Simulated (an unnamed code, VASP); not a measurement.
# Cross-check of Si (Sigma5 (310)[001] symmetric tilt boundary in Si) between VASP and the unnamed code, part 3 of 3

One calculation is typed for both programs; each brings its own data sets. How far apart do they land? Of the first pair: The structure shown is the start of the unnamed-code relaxation below; VASP solves that cell, so the two are compared at the walk's first step.

VASP 6.6.1 and the unnamed code.

So far. Step 3 (VASP: single point, PBE, start cell, pair 1): The run ends at a pressure of -0.52 GPa, with forces up to 0.19 eV/Å. Step 5 (VASP: single point, PBE, pair 2): The run ends at a pressure of -0.52 GPa, with forces up to 0.19 eV/Å.

**8. VASP: single point, PBE, pair 3 (continued)**

Level of this step: PBE; plane waves and PAW (Si) (VASP).

Numbers of over 12 decimals in the logs are rounded to 6 here.

OUTCAR, selected parts (step 8):

```text
  Total      -12.6239308      4.9560942     -3.2448357      0.0000000      0.0171957      0.0000000
  in kB      -22.2524156      8.7361908     -5.7197266      0.0000000      0.0303112      0.0000000
  external PRESSURE =      -6.4119838 kB  Pullay stress =       0.0000000 kB

 POSITION                                       TOTAL-FORCE (eV/Angst)
 -----------------------------------------------------------------------------------
      4.78499      4.78444     18.83415         0.000884     -0.008851     -0.001440
      4.78576      0.46081     18.83415        -0.000884     -0.008851     -0.001440
      2.86794      7.86632      0.48664         0.000839     -0.011028      0.007024
      1.23381      3.54269      0.48664        -0.000839     -0.011028      0.007024
      0.09893      1.70913      1.41801         0.016894      0.001444     -0.007020
      4.00282      6.03275      1.41801        -0.016894      0.001444     -0.007020
      2.61905      4.35259      2.27617        -0.010503      0.003191      0.004230
      1.48270      0.02897      2.27617         0.010503      0.003191      0.004230
      0.04578      6.91417      3.05859         0.004300      0.000107      0.009295
      4.05597      2.59054      3.05859        -0.004300      0.000107      0.009295
      2.73439      0.87614      4.05185        -0.008568     -0.000271      0.007571
      1.36736      5.19976      4.05185         0.008568     -0.000271      0.007571
      5.46889      3.44749      4.78700        -0.008568      0.000271     -0.007571
      4.10186      7.77111      4.78700         0.008568      0.000271     -0.007571
[...]
-----------------------------------------------------------------------------------
    total drift:                               -0.000000      0.000000     -0.000003

  FREE ENERGIE OF THE ION-ELECTRON SYSTEM (eV)
  ---------------------------------------------------
  free  energy   TOTEN  =      -236.0722404299 eV

  energy  without entropy=     -236.0722403815  energy(sigma->0) =     -236.07224041

[... 3 further parts left out ...]
[key lines of the parts left out:]
E-fermi :   5.5685
```

The run ends at a pressure of -0.64 GPa, with forces up to 0.018 eV/Å.

**9. The unnamed code: single point, PBE, pair 3**

The same cell, functional, mesh and smearing now go to the unnamed code, which takes its cutoff from its data sets.

The cell is taken from a series of runs on this material, whose earlier steps may have relaxed, scaled, displaced or heated it; both programs get it as it stands.

Contents of input.yaml:

```yaml
crystal:
  lattice:
    - [5.469, 0.0, 0.0]
    - [0.0, 8.64725, 0.0]
    - [0.0, 0.0, 19.2195]
  atoms:
    - { symbol: Si, position: [0.87493, 0.55329, 0.97995] }
    - { symbol: Si, position: [0.87507, 0.05329, 0.97995] }
    - { symbol: Si, position: [0.5244, 0.90969, 0.02532] }
    - { symbol: Si, position: [0.2256, 0.40969, 0.02532] }
    - { symbol: Si, position: [0.01809, 0.19765, 0.07378] }
    - { symbol: Si, position: [0.73191, 0.69765, 0.07378] }
    - { symbol: Si, position: [0.47889, 0.50335, 0.11843] }
    - { symbol: Si, position: [0.27111, 0.00335, 0.11843] }
    - { symbol: Si, position: [0.00837, 0.79958, 0.15914] }
    - { symbol: Si, position: [0.74163, 0.29958, 0.15914] }
    - { symbol: Si, position: [0.49998, 0.10132, 0.21082] }
    - { symbol: Si, position: [0.25002, 0.60132, 0.21082] }
    - { symbol: Si, position: [0.99998, 0.39868, 0.24907] }
    - { symbol: Si, position: [0.75002, 0.89868, 0.24907] }
    - { symbol: Si, position: [0.50837, 0.70042, 0.30075] }
    - { symbol: Si, position: [0.24163, 0.20042, 0.30075] }
    - { symbol: Si, position: [0.97889, 0.99665, 0.34146] }
    - { symbol: Si, position: [0.77111, 0.49665, 0.34146] }
    - { symbol: Si, position: [0.51809, 0.30235, 0.38611] }
    - { symbol: Si, position: [0.23191, 0.80235, 0.38611] }
    - { symbol: Si, position: [0.0244, 0.59031, 0.43457] }
    - { symbol: Si, position: [0.7256, 0.09031, 0.43457] }
    - { symbol: Si, position: [0.37493, 0.94671, 0.47994] }
    - { symbol: Si, position: [0.37507, 0.44671, 0.47994] }
    - { symbol: Si, position: [0.5243, 0.40966, 0.93456] }
    - { symbol: Si, position: [0.2257, 0.90966, 0.93456] }
    - { symbol: Si, position: [0.01811, 0.69763, 0.88613] }
    - { symbol: Si, position: [0.73189, 0.19763, 0.88613] }
    - { symbol: Si, position: [0.47898, 0.00332, 0.84145] }
    - { symbol: Si, position: [0.27102, 0.50332, 0.84145] }
    - { symbol: Si, position: [0.00831, 0.29955, 0.80075] }
    - { symbol: Si, position: [0.74169, 0.79955, 0.80075] }
    - { symbol: Si, position: [0.50003, 0.60134, 0.74907] }
    - { symbol: Si, position: [0.24997, 0.10134, 0.74907] }
    - { symbol: Si, position: [3.0e-05, 0.89866, 0.71082] }
    - { symbol: Si, position: [0.74997, 0.39866, 0.71082] }
    - { symbol: Si, position: [0.50831, 0.20045, 0.65914] }
    - { symbol: Si, position: [0.24169, 0.70045, 0.65914] }
    - { symbol: Si, position: [0.97898, 0.49668, 0.61844] }
    - { symbol: Si, position: [0.77102, 0.99668, 0.61844] }
    - { symbol: Si, position: [0.51811, 0.80237, 0.57377] }
    - { symbol: Si, position: [0.23189, 0.30237, 0.57377] }
    - { symbol: Si, position: [0.0243, 0.09034, 0.52533] }
    - { symbol: Si, position: [0.7257, 0.59034, 0.52533] }
kpoints:
  mp_grid: { grid: [5, 3, 2] }
hamiltonian:
  xc: pbe
scf:
  occupations: { method: fermi_dirac, width: 0.025 }
output:
  forces: true
  stress: true
  populations: true
  dos:
    method: { smearing: { sigma: 0.08 } }
    de: 0.1
    projected:
      site_lists:
        Si: [Si]
        lower_grain: [0, 1, 2, 3, 4, 5, 6, 7, 8, 9, 10, 11, 12, 13, 14, 15, 16, 17, 18, 19, 20, 21, 22, 23]
        upper_grain: [24, 25, 26, 27, 28, 29, 30, 31, 32, 33, 34, 35, 36, 37, 38, 39, 40, 41, 42, 43]
  eigenvalues: true
  write_density: true
  write_potential: true
  volumetric_format: npy
```

Launch:

```
> dft run input.yaml --threads 4 --pin off --max-ram 8192MiB --backend cpu --events-out ev --progress --plain --runs-dir out
```

The program printed:

```text
[...]
Crystal: 44 atoms, lattice volume = 908.925 Å³
Basis set: ecut = 420 eV, 17763 PW (Γ), exchange–correlation on 80×120×270 points (8 copies of the dense FFT grid, shifted against one another)
Bands: 132, of which v1, the nominal top of the filled ones, is band 88 counted from 1 (87 counted from 0)
Symmetry: 4 space group operations
[...]
k-points: 12 of 30
[...]
k-point 11: bands = [... 84 lower, 5.0861, 5.0862, 5.2626, 5.2627, 7.3753, 7.3754, 7.5098, 7.5100, ... 40 higher]
--- Löwdin populations: 44 sites ---
  site symbol       q [e]
     0     Si      3.9535
     1     Si      3.9535
     2     Si      3.9780
     3     Si      3.9780
     4     Si      3.9646
     5     Si      3.9646
     6     Si      3.9491
     7     Si      3.9491
[...]
40     Si      3.9646
    41     Si      3.9646
    42     Si      3.9780
    43     Si      3.9780
  spilling = 0.009709 (of n_electrons = 176.000000)
[key lines of the parts left out:]
P = ⅓ Tr σ = -0.5650 GPa (-5.650 kbar)
```

Run time: 48 s. Hardware: 4 threads of Arm Neoverse V2, shared host; peak memory 3.4 GiB.

**10. Side by side**

What differs besides the data sets and the points named for the pairs above, as far as they apply: the cutoff is 420 eV in the unnamed code and 500 eV in VASP (PREC = Accurate, projectors in real space). Total energies have different zeros and are not compared.

Compared:

| quantity | unnamed code | VASP | difference |
| --- | --- | --- | --- |
| pressure (GPa) | -0.57 | -0.64 | +0.08 |
| gap on the k mesh (eV) | 0.729 | 0.729 | 0.000 |

The largest component of a force difference here is 5 meV/Å. A gap on the mesh is an upper bound, since the band edges may lie between its points.

**11. Results**

```json
{
 "r.m.s. force difference (single point, PBE, start cell, pair 1)": "1.6 meV/Å",
 "r.m.s. force difference (single point, PBE, pair 2)": "1.6 meV/Å",
 "difference in gap on the k mesh (single point, PBE, pair 3)": "1.7e-4 eV"
}
```

**Reading.** The r.m.s. force difference is 1.6 meV/Å (single point, PBE, start cell, pair 1), within the 12 meV/Å picked in this series as the mark of a large difference. 2 further pairs of this series are not shown here. Such differences can come from data sets, numerical settings and the points named under the comparisons, not from the functional's error against experiment.

[Lines on the potential files, build, host, timing and source positions are cut from VASP's logs without a mark.]

[Logs are printed without paths, hosts, clocks, repeated set-up lines and the standing remarks that a program may print on its own settings, such as how far it seeks lower states.]

[Hosts, paths, dates, database ids (printed as entryN), source tags and the programs' standing remarks are cut or masked in the printed files.]

[VASP runs that did not converge can be left out without a line of their own.]
